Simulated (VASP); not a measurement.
**CdI2 in VASP: one cell, several levels of theory**

Aim: gap, levels, forces and stress of CdI2 (CdI2 type) at fixed geometry. Runs: PBE, LDA, PBEsol. The results are then set beside those of the unnamed code for the same cell.

Code: VASP 6.6.1. PAW datasets, plane waves. No spin polarisation and no zero-point or thermal motion.

## (1) The structure to begin with

The cell comes from an earlier relaxation with r2SCAN+rVV10 in another program.

Space group P-3m1 (No. 164), trigonal; conventional cell a = 4.247 Å, c = 6.895 Å, 35.90 Å³ an atom. Near Cd stand 6 I at 2.99 Å; near I stand 3 Cd at 2.99 Å.

Structure file:

```cif
data_structure
_symmetry_space_group_name_H-M 'P-3m1'
_symmetry_Int_Tables_number 164
_cell_length_a 4.2470
_cell_length_b 4.2470
_cell_length_c 6.8950
_cell_angle_alpha 90.000
_cell_angle_beta 90.000
_cell_angle_gamma 120.000
_cell_volume 107.70
loop_
_atom_site_label
_atom_site_type_symbol
_atom_site_symmetry_multiplicity
_atom_site_Wyckoff_symbol
_atom_site_fract_x
_atom_site_fract_y
_atom_site_fract_z
_atom_site_occupancy
Cd1 Cd 1 a 0.00000 0.00000 0.00000 1
I1 I 2 d 0.33333 0.66667 0.24939 1
```

## (2) Single point with PBE

INCAR reads:

```
ENCUT = 520.000000
SIGMA = 0.020000
EDIFF = 1.00e-07
GGA = PE
PREC = Accurate
IBRION = -1
ISIF = 2
ISMEAR = -1
NBANDS = 20
NELM = 120
NSW = 0
LASPH = .TRUE.
LCHARG = .TRUE.
LELF = .TRUE.
LWAVE = .FALSE.
LREAL = .FALSE.
```

KPOINTS reads:

```
KPOINTS created by Atomic Simulation Environment
0
Gamma
12 12 4
0 0 0
```

KPOINTS_OPT reads:

```
special points
8
Reciprocal
0.0000000000 0.0000000000 0.0000000000 1
0.5000000000 0.0000000000 0.0000000000 1
0.3333333333 0.3333333333 0.0000000000 1
0.0000000000 0.0000000000 0.5000000000 1
0.5000000000 0.0000000000 0.5000000000 1
0.3333333333 0.3333333333 0.5000000000 1
0.0000000000 0.0833333333 -0.2500000000 1
0.5000000000 0.0000000000 0.4000000000 1
```

POSCAR reads:

```
Cd I
 1.0000000000000000
     4.2470087314419436   -0.0000000000000000   -0.0000000000000000
    -2.1235043657209718    3.6780174515230462   -0.0000000000000000
    -0.0000000000000000   -0.0000000000000000    6.8950252109859944
 Cd  I
   1   2
Cartesian
  0.0000000000000000  0.0000000000000000 -0.0000000000000000
  0.0000000000000000  2.4520116343486968  1.7195742792296835
  2.1235043657209713  1.2260058171743484  5.1754509317563109
```

Potentials: the recommended PBE PAW datasets, 26 valence electrons in the neutral cell.

The run is started by

```bash
mpirun -np 1 vasp_std
```

Standard output, without the iteration lines:

```text
POSCAR found type information on POSCAR CdI
 POSCAR found :  2 types and       3 ions
 LDA part: xc-table for (Slater+PW92), standard interpolation
 POSCAR, INCAR and KPOINTS ok, starting setup
 FFT: planning ... GRIDC
 FFT: planning ... GRID_SOFT
 FFT: planning ... GRID
 WAVECAR not read
 entering main loop
 Start KPOINTS_OPT (optional k-point list driver)
k-point batch [1-8\8]
```

OSZICAR:

```text
N       E                     dE             d eps       ncg     rms          rms(c)
DAV:   1     0.159520594258E+03    0.15952E+03   -0.11418E+04  2768   0.111E+03
DAV:   2     0.385594546313E+01   -0.15566E+03   -0.15028E+03  3260   0.246E+02
DAV:   3    -0.567240379457E+01   -0.95283E+01   -0.94949E+01  3244   0.607E+01
DAV:   4    -0.582655414800E+01   -0.15415E+00   -0.15413E+00  3676   0.750E+00
DAV:   5    -0.582804984807E+01   -0.14957E-02   -0.14957E-02  3360   0.743E-01    0.626E+00
DAV:   6    -0.551963179123E+01    0.30842E+00   -0.56227E-01  2948   0.754E+00    0.524E+00
DAV:   7    -0.549465753971E+01    0.24974E-01   -0.19304E-01  3128   0.267E+00    0.214E+00
DAV:   8    -0.549460949592E+01    0.48044E-04   -0.24602E-02  3036   0.168E+00    0.413E-01
DAV:   9    -0.549451218190E+01    0.97314E-04   -0.24881E-03  3172   0.524E-01    0.135E-01
DAV:  10    -0.549453794613E+01   -0.25764E-04   -0.30068E-04  3112   0.167E-01    0.379E-02
DAV:  11    -0.549454652968E+01   -0.85835E-05   -0.31965E-05  3196   0.474E-02    0.195E-02
DAV:  12    -0.549454737131E+01   -0.84164E-06   -0.37024E-06  3196   0.192E-02    0.107E-02
DAV:  13    -0.549454730743E+01    0.63881E-07   -0.13651E-06  3096   0.885E-03    0.159E-03
DAV:  14    -0.549454714747E+01    0.15997E-06   -0.23442E-07  2680   0.529E-03    0.679E-04
DAV:  15    -0.549454713115E+01    0.16320E-07   -0.38001E-08  1700   0.104E-03
   1 F= -.54945471E+01 E0= -.54945471E+01  d E =-.141245E-10
       N       E                     dE             ncg
DAV:   1     0.374760254519E+04   -0.37722E+04      320
DAV:   2     0.250091577489E+04   -0.12467E+04      360
DAV:   3     0.242717235415E+04   -0.73743E+02      380
DAV:   4     0.242596918337E+04   -0.12032E+01      428
DAV:   5     0.242596057644E+04   -0.86069E-02      388
DAV:   6     0.242596040212E+04   -0.17432E-03      440
DAV:   7     0.242596039906E+04   -0.30607E-05      388
DAV:   8     0.242596039895E+04   -0.11216E-06      288
DAV:   9     0.242596039895E+04   -0.46994E-08      248
```

The lines after F= are the extra pass for the points of KPOINTS_OPT, at fixed density; their E is not a total energy.

OUTCAR, selected sections:

```text
k-points           NKPTS =     69   k-points in BZ     NKDIM =     69   number of bands    NBANDS=     20

   NELECT =      26.0000    total number of electrons

   dimension x,y,z NGX =    32 NGY =   32 NGZ =   54
   dimension x,y,z NGXF=    64 NGYF=   64 NGZF=  108

  energy-cutoff  :      520.00
  volume of cell :      107.70
      direct lattice vectors                 reciprocal lattice vectors
     4.247008731  0.000000000  0.000000000     0.235459841  0.135942802  0.000000000
    -2.123504366  3.678017452  0.000000000     0.000000000  0.271885605  0.000000000
     0.000000000  0.000000000  6.895025211     0.000000000  0.000000000  0.145032102

 k-points in reciprocal lattice and weights: KPOINTS created by Atomic Simulation Env
   0.00000000  0.00000000  0.00000000       0.002
   0.08333333 -0.00000000  0.00000000       0.010
   0.16666667 -0.00000000  0.00000000       0.010
   0.25000000 -0.00000000  0.00000000       0.010
   0.33333333  0.00000000  0.00000000       0.010
   0.41666667 -0.00000000  0.00000000       0.010
   0.50000000 -0.00000000  0.00000000       0.005
   0.08333333  0.08333333  0.00000000       0.010
[... 61 more k-points ...]

 E-fermi :   2.3918

 k-point     1 :       0.0000    0.0000    0.0000
  band No.  band energies     occupation
      1     -10.1355      2.00000
      2      -9.4438      2.00000
      3      -5.6205      2.00000
      4      -5.6205      2.00000
      5      -5.5059      2.00000
      6      -5.4248      2.00000
      7      -5.4248      2.00000
      8      -1.7677      2.00000
      9       1.6672      2.00000
     10       1.6672      2.00000
     11       1.8121      2.00000
     12       1.8129      2.00000
     13       1.8129      2.00000
     14       4.4234      0.00000
     15       6.4378      0.00000
     16       8.3031      0.00000
     17       8.3031      0.00000
     18      10.3167      0.00000
     19      11.0079      0.00000
     20      11.1222      0.00000

 k-point     2 :       0.0833   -0.0000    0.0000
  band No.  band energies     occupation
      1     -10.1011      2.00000
      2      -9.4385      2.00000
      3      -5.6150      2.00000
      4      -5.6037      2.00000
      5      -5.4987      2.00000
      6      -5.4266      2.00000
      7      -5.4241      2.00000
      8      -1.7334      2.00000
      9       1.2450      2.00000
     10       1.4973      2.00000
     11       1.6065      2.00000
     12       1.8643      2.00000
     13       1.8925      2.00000
     14       4.7310      0.00000
     15       6.7209      0.00000
     16       7.9717      0.00000
     17       8.4006      0.00000
     18      10.4602      0.00000
     19      10.5881      0.00000
     20      10.8812      0.00000

 k-point     3 :       0.1667   -0.0000    0.0000
  band No.  band energies     occupation
      1     -10.0035      2.00000
      2      -9.4248      2.00000
      3      -5.6019      2.00000
      4      -5.5593      2.00000
      5      -5.4778      2.00000
      6      -5.4297      2.00000
      7      -5.4200      2.00000
      8      -1.6429      2.00000
      9       0.5128      2.00000
     10       1.1117      2.00000
     11       1.2182      2.00000
     12       1.8434      2.00000
     13       1.9346      2.00000
     14       5.2210      0.00000
     15       7.0888      0.00000
     16       7.7982      0.00000
     17       8.5985      0.00000
     18       9.6675      0.00000
     19      10.1518      0.00000
     20      11.0891      0.00000

 k-point     4 :       0.2500   -0.0000    0.0000
  band No.  band energies     occupation
      1      -9.8599      2.00000
      2      -9.4087      2.00000
      3      -5.5893      2.00000
      4      -5.5167      2.00000
      5      -5.4433      2.00000
      6      -5.4181      2.00000
      7      -5.4081      2.00000
      8      -1.5521      2.00000
      9      -0.1483      2.00000
     10       0.5376      2.00000
     11       0.9295      2.00000
     12       1.7663      2.00000
     13       1.9191      2.00000
     14       5.2680      0.00000
     15       7.0687      0.00000
     16       8.3016      0.00000
     17       8.6856      0.00000
     18       9.0995      0.00000
     19       9.9831      0.00000
     20      11.0021      0.00000

[... the tables of k-points 5 to 69 left out ...]

  Total        1.1693038      1.1693038      1.1033710     -0.0000000      0.0000000      0.0000000
  in kB       17.3942274     17.3942274     16.4134295     -0.0000000      0.0000000      0.0000000
  external PRESSURE =      17.0672948 kB  Pullay stress =       0.0000000 kB

 POSITION                                       TOTAL-FORCE (eV/Angst)
 -----------------------------------------------------------------------------------
      0.00000      0.00000      0.00000         0.000000      0.000000      0.000000
      0.00000      2.45201      1.71957        -0.000000     -0.000000      0.090251
      2.12350      1.22601      5.17545         0.000000      0.000000     -0.090251
 -----------------------------------------------------------------------------------
    total drift:                               -0.000000      0.000000     -0.000000

  FREE ENERGIE OF THE ION-ELECTRON SYSTEM (eV)
  ---------------------------------------------------
  free  energy   TOTEN  =        -5.4945471311 eV

  energy  without entropy=       -5.4945471311  energy(sigma->0) =       -5.49454713
```

Hardware: 1 MPI rank of Intel Xeon Platinum 8488C, shared host.

The levels at the points of KPOINTS_OPT are read from vasprun.xml.

Band energies at the special points (eV, zero at the top of v, the last band that the electrons fill by count):

| point | v−1 | v | c | c+1 |
| --- | --- | --- | --- | --- |
| Γ | -0.16 | -0.16 | 2.45 | 4.47 |
| M | -0.71 | -0.14 | 2.64 | 4.99 |
| K | -1.09 | -1.09 | 2.67 | 6.98 |
| A | -0.02 | -0.02 | 3.57 | 4.50 |
| L | -0.51 | -0.45 | 2.35 | 4.93 |
| H | -0.29 | -0.29 | 3.42 | 5.51 |

Gap with PBE: 2.35 eV, valence top at (0.00, 0.08, -0.25), conduction bottom at (0.50, 0.00, 0.40). Least direct gap: 2.61 eV. The pressure is 1.71 GPa, and the largest force is 0.090 eV/Å, on atom 2 (I).

Density in a lattice plane of the grid's cell (edges 4.25 and 6.90 Å, at 0.000 of the third edge), which holds Cd.

Ten even steps from ' ' (0.01 e/Å³) to '@' (9.98 e/Å³):
```
**==::                  ::==
::..                      ..
                            
                            
                            
                            
                            
                            
                            
                            
                            
                            
                            
                            
                            
                            
                            
::..                      ..
**==::                  ::==
@@##--                  --##
```
Columns run along the first of these edges and rows up along the second, over one cell in 14 and 20 even steps from the bottom left corner. Atoms in the plane (fractional): Cd at (0.00, 0.00).

ELF in the same plane.

Ten even steps from '0' (0.00) to '9' (0.82):
```
00221111111220
22222355532222
22123688863212
11136899986311
00137999997310
00137999997310
00025899985200
00013566653100
00000111110000
00000000000000
00000111110000
00013566653100
00025899985200
00137999997310
00137999997310
11136899986311
22123688863212
22222355532222
00221111111220
00121100011210
```
Columns run along the first of these edges and rows up along the second, over one cell in 14 and 20 even steps from the bottom left corner. Atoms in the plane (fractional): Cd at (0.00, 0.00).

Both are smooth fields of the valence electrons: close to the nuclei they are not physical.

Outside the cores ELF peaks at 0.91 in the shell around I, 1.0 Å from I.

## (3) Single point with LDA

INCAR reads:

```
ENCUT = 520.000000
SIGMA = 0.010000
EDIFF = 1.00e-07
GGA = CA
PREC = Accurate
IBRION = -1
ISIF = 2
ISMEAR = 0
NBANDS = 20
NELM = 120
NSW = 0
LASPH = .TRUE.
LCHARG = .TRUE.
LELF = .TRUE.
LWAVE = .FALSE.
LREAL = .FALSE.
```

KPOINTS is that of step 2.

KPOINTS_OPT is that of step 2.

POSCAR is that of step 2.

Potentials: the recommended LDA PAW datasets, 26 valence electrons in the neutral cell.

The run is started by

```bash
mpirun -np 1 vasp_std
```

Standard output, without the iteration lines:

```text
POSCAR found type information on POSCAR CdI
 POSCAR found :  2 types and       3 ions
 LDA part: xc-table for (Slater(with rela. corr.)+CA(PZ))
 , standard interpolation
 POSCAR, INCAR and KPOINTS ok, starting setup
 FFT: planning ... GRIDC
 FFT: planning ... GRID_SOFT
 FFT: planning ... GRID
 WAVECAR not read
 entering main loop
 Start KPOINTS_OPT (optional k-point list driver)
k-point batch [1-8\8]
```

OSZICAR:

```text
N       E                     dE             d eps       ncg     rms          rms(c)
DAV:   1     0.159287053536E+03    0.15929E+03   -0.11367E+04  2768   0.111E+03
DAV:   2     0.260403515418E+01   -0.15668E+03   -0.15104E+03  3240   0.248E+02
DAV:   3    -0.730333643514E+01   -0.99074E+01   -0.98697E+01  3240   0.620E+01
DAV:   4    -0.746628634354E+01   -0.16295E+00   -0.16292E+00  3660   0.775E+00
DAV:   5    -0.746785326862E+01   -0.15669E-02   -0.15669E-02  3356   0.762E-01    0.633E+00
DAV:   6    -0.717317082654E+01    0.29468E+00   -0.53070E-01  2908   0.768E+00    0.523E+00
DAV:   7    -0.714162002429E+01    0.31551E-01   -0.15781E-01  3112   0.250E+00    0.203E+00
DAV:   8    -0.713893485725E+01    0.26852E-02   -0.23027E-02  3060   0.162E+00    0.345E-01
DAV:   9    -0.713869074594E+01    0.24411E-03   -0.20074E-03  3160   0.479E-01    0.108E-01
DAV:  10    -0.713866711247E+01    0.23633E-04   -0.21068E-04  3112   0.122E-01    0.344E-02
DAV:  11    -0.713866964422E+01   -0.25317E-05   -0.21132E-05  3164   0.395E-02    0.160E-02
DAV:  12    -0.713866941012E+01    0.23410E-06   -0.18638E-06  3252   0.139E-02    0.100E-02
DAV:  13    -0.713866929264E+01    0.11748E-06   -0.12052E-06  3088   0.103E-02    0.227E-03
DAV:  14    -0.713866928046E+01    0.12188E-07   -0.11530E-07  1724   0.392E-03
   1 F= -.71386693E+01 E0= -.71386693E+01  d E =-.114120E-44
       N       E                     dE             ncg
DAV:   1     0.371999653610E+04   -0.37998E+04      320
DAV:   2     0.246189536219E+04   -0.12581E+04      368
DAV:   3     0.238636325288E+04   -0.75532E+02      380
DAV:   4     0.238512680283E+04   -0.12365E+01      440
DAV:   5     0.238511846564E+04   -0.83372E-02      356
DAV:   6     0.238511824646E+04   -0.21918E-03      444
DAV:   7     0.238511824152E+04   -0.49469E-05      360
DAV:   8     0.238511824139E+04   -0.12303E-06      320
DAV:   9     0.238511824139E+04   -0.38140E-08      240
```

OUTCAR, selected sections:

```text
k-points           NKPTS =     69   k-points in BZ     NKDIM =     69   number of bands    NBANDS=     20

   NELECT =      26.0000    total number of electrons

   dimension x,y,z NGX =    32 NGY =   32 NGZ =   54
   dimension x,y,z NGXF=    64 NGYF=   64 NGZF=  108

  energy-cutoff  :      520.00
  volume of cell :      107.70
      direct lattice vectors                 reciprocal lattice vectors
     4.247008731  0.000000000  0.000000000     0.235459841  0.135942802  0.000000000
    -2.123504366  3.678017452  0.000000000     0.000000000  0.271885605  0.000000000
     0.000000000  0.000000000  6.895025211     0.000000000  0.000000000  0.145032102

 k-points in reciprocal lattice and weights: KPOINTS created by Atomic Simulation Env
   0.00000000  0.00000000  0.00000000       0.002
   0.08333333 -0.00000000  0.00000000       0.010
   0.16666667 -0.00000000  0.00000000       0.010
   0.25000000 -0.00000000  0.00000000       0.010
   0.33333333  0.00000000  0.00000000       0.010
   0.41666667 -0.00000000  0.00000000       0.010
   0.50000000 -0.00000000  0.00000000       0.005
   0.08333333  0.08333333  0.00000000       0.010
[... 61 more k-points ...]

 E-fermi :   1.9014

 k-point     1 :       0.0000    0.0000    0.0000
  band No.  band energies     occupation
      1     -10.3689      2.00000
      2      -9.6718      2.00000
      3      -5.7982      2.00000
      4      -5.7982      2.00000
      5      -5.6824      2.00000
      6      -5.5979      2.00000
      7      -5.5979      2.00000
      8      -2.0213      2.00000
      9       1.4902      2.00000
     10       1.4902      2.00000
     11       1.6393      2.00000
     12       1.6443      2.00000
     13       1.6443      2.00000
     14       4.0084      0.00000
     15       6.0683      0.00000
     16       7.9923      0.00000
     17       7.9923      0.00000
     18      10.0105      0.00000
     19      10.6059      0.00000
     20      10.9112      0.00000

 k-point     2 :       0.0833   -0.0000    0.0000
  band No.  band energies     occupation
      1     -10.3342      2.00000
      2      -9.6663      2.00000
      3      -5.7926      2.00000
      4      -5.7815      2.00000
      5      -5.6749      2.00000
      6      -5.5999      2.00000
      7      -5.5972      2.00000
      8      -1.9871      2.00000
      9       1.0490      2.00000
     10       1.3183      2.00000
     11       1.4239      2.00000
     12       1.6933      2.00000
     13       1.7241      2.00000
     14       4.3429      0.00000
     15       6.3598      0.00000
     16       7.6406      0.00000
     17       8.0898      0.00000
     18      10.1900      0.00000
     19      10.3233      0.00000
     20      10.4585      0.00000

 k-point     3 :       0.1667   -0.0000    0.0000
  band No.  band energies     occupation
      1     -10.2359      2.00000
      2      -9.6520      2.00000
      3      -5.7792      2.00000
      4      -5.7373      2.00000
      5      -5.6532      2.00000
      6      -5.6035      2.00000
      7      -5.5929      2.00000
      8      -1.8969      2.00000
      9       0.2978      2.00000
     10       0.9108      2.00000
     11       1.0342      2.00000
     12       1.6721      2.00000
     13       1.7669      2.00000
     14       4.8733      0.00000
     15       6.7268      0.00000
     16       7.4498      0.00000
     17       8.2880      0.00000
     18       9.3673      0.00000
     19       9.7995      0.00000
     20      10.7265      0.00000

 k-point     4 :       0.2500   -0.0000    0.0000
  band No.  band energies     occupation
      1     -10.0911      2.00000
      2      -9.6352      2.00000
      3      -5.7663      2.00000
      4      -5.6941      2.00000
      5      -5.6174      2.00000
      6      -5.5937      2.00000
      7      -5.5807      2.00000
      8      -1.8081      2.00000
      9      -0.3692      2.00000
     10       0.3245      2.00000
     11       0.7404      2.00000
     12       1.5926      2.00000
     13       1.7513      2.00000
     14       4.9460      0.00000
     15       6.6906      0.00000
     16       7.9569      0.00000
     17       8.3778      0.00000
     18       8.7896      0.00000
     19       9.6222      0.00000
     20      10.6394      0.00000

[... the tables of k-points 5 to 69 left out ...]

  Total       -1.2700374     -1.2700374     -1.2746553      0.0000000     -0.0000000     -0.0000000
  in kB      -18.8927114    -18.8927114    -18.9614065      0.0000000     -0.0000000     -0.0000000
  external PRESSURE =     -18.9156098 kB  Pullay stress =       0.0000000 kB

 POSITION                                       TOTAL-FORCE (eV/Angst)
 -----------------------------------------------------------------------------------
      0.00000      0.00000      0.00000         0.000000      0.000000      0.000000
      0.00000      2.45201      1.71957        -0.000000     -0.000000     -0.244390
      2.12350      1.22601      5.17545        -0.000000      0.000000      0.244390
 -----------------------------------------------------------------------------------
    total drift:                               -0.000000      0.000000     -0.000000

  FREE ENERGIE OF THE ION-ELECTRON SYSTEM (eV)
  ---------------------------------------------------
  free  energy   TOTEN  =        -7.1386692805 eV

  energy  without entropy=       -7.1386692805  energy(sigma->0) =       -7.13866928
```

Hardware: 1 MPI rank of Intel Xeon Platinum 8488C, shared host.

The levels at the points of KPOINTS_OPT are read from vasprun.xml.

Levels at the named points, in eV from the top of band v (v: the last filled band by count, c: the next):

| point | v−1 | v | c | c+1 |
| --- | --- | --- | --- | --- |
| Γ | -0.16 | -0.16 | 2.20 | 4.26 |
| M | -0.75 | -0.14 | 2.49 | 4.79 |
| K | -1.13 | -1.13 | 2.50 | 6.84 |
| A | -0.01 | -0.01 | 3.40 | 4.28 |
| L | -0.53 | -0.46 | 2.18 | 4.72 |
| H | -0.29 | -0.29 | 3.29 | 5.33 |

LDA gives an indirect gap of 2.18 eV, from (0.00, 0.08, -0.25) to (0.50, 0.00, 0.40); the least direct gap is 2.36 eV. Pressure: -1.89 GPa, and the largest force is 0.244 eV/Å, on atom 2 (I).

(Continued in part 2 of 2.)

Wall time of the runs with 3 atoms in the input: LDA single point, 2.3 min; PBEsol single point, 2.4 min; PBE single point, 2.4 min. They ran on one MPI rank of Intel Xeon Platinum 8488C. Each time covers all that its run computed. The machines were shared, so the times are rough.
